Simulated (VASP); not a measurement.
# HfO2: single point with PBEsol

The system is HfO2, a slab with vacuum.

```
O Hf
1.0
     3.59917    0.00000    0.00000
    -1.79959    3.11698    0.00000
     0.00000    0.00000   31.16292
O Hf
12 6
Direct
  0.66667 0.33333 0.24589
  0.33333 0.66667 0.29313
  0.00000 0.00000 0.33797
  0.66667 0.33333 0.38387
  0.33333 0.66667 0.43114
  0.00000 0.00000 0.47667
  0.66667 0.33333 0.52333
  0.33333 0.66667 0.56886
  0.00000 0.00000 0.61613
  0.66667 0.33333 0.66203
  0.33333 0.66667 0.70687
  0.00000 0.00000 0.75411
  0.00000 0.00000 0.27036
  0.33333 0.66667 0.36109
  0.66667 0.33333 0.45387
  0.00000 0.00000 0.54613
  0.33333 0.66667 0.63891
  0.66667 0.33333 0.72964
```

The cell was built by a generator and needn't be a form met in nature.

```json
{
 "Program": "VASP 6.6.1",
 "Task": "single point",
 "Functional": "PBEsol",
 "Potentials or basis": "VASP PAW PBE potentials, release 64 (O, Hf_pv)",
 "Cutoff": "520 eV",
 "k mesh": "10 × 10 × 1",
 "Occupations": "gaussian, width 0.02 eV",
 "Spin": "no spin polarisation",
 "Dipole correction": "yes",
 "Further INCAR settings": "LREAL = Auto; ALGO = Fast; EDIFF = 1e-06; NBANDS = 81"
}
```

The largest force is 0.137 eV/Å. The band gap on the k mesh is 3.85 eV, direct. The ionisation potential of the upper face is 6.84 eV.

Forces in eV/Å, atoms in the order of the input:
```
O    0.000  0.000  0.093
O    0.000  0.000  0.021
O    0.000  0.000  0.000
O    0.000  0.000  0.005
O    0.000  0.000 -0.016
O    0.000  0.000  0.013
O    0.000  0.000 -0.013
O    0.000  0.000  0.016
O    0.000  0.000 -0.005
O    0.000  0.000  0.000
O    0.000  0.000 -0.021
O    0.000  0.000 -0.093
Hf   0.000  0.000  0.137
Hf   0.000  0.000 -0.018
Hf   0.000  0.000  0.003
Hf   0.000  0.000 -0.003
Hf   0.000  0.000  0.018
Hf   0.000  0.000 -0.137
```

Levels at points of the mesh, in eV from the valence-band top:
| k point | band 64 | band 65 | band 66 | band 67 | band 68 | band 69 |
| --- | --- | --- | --- | --- | --- | --- |
| (0.00, 0.00, 0.00) | -0.45 | -0.41 | -0.41 | 3.95 | 3.95 | 4.23 |
| (0.50, 0.00, 0.00) | -0.37 | -0.11 | 0.00 | 3.85 | 4.16 | 4.51 |

Run time: 12 min on 1 thread of Intel(R) Xeon(R) Platinum 8488C (Sapphire Rapids) (shared host), peak memory 0.56 GiB.

Caveat: the PAW data sets were made with another functional, which shifts forces and pressure a little; spin-orbit coupling is left out, which moves the levels of the heavy elements.
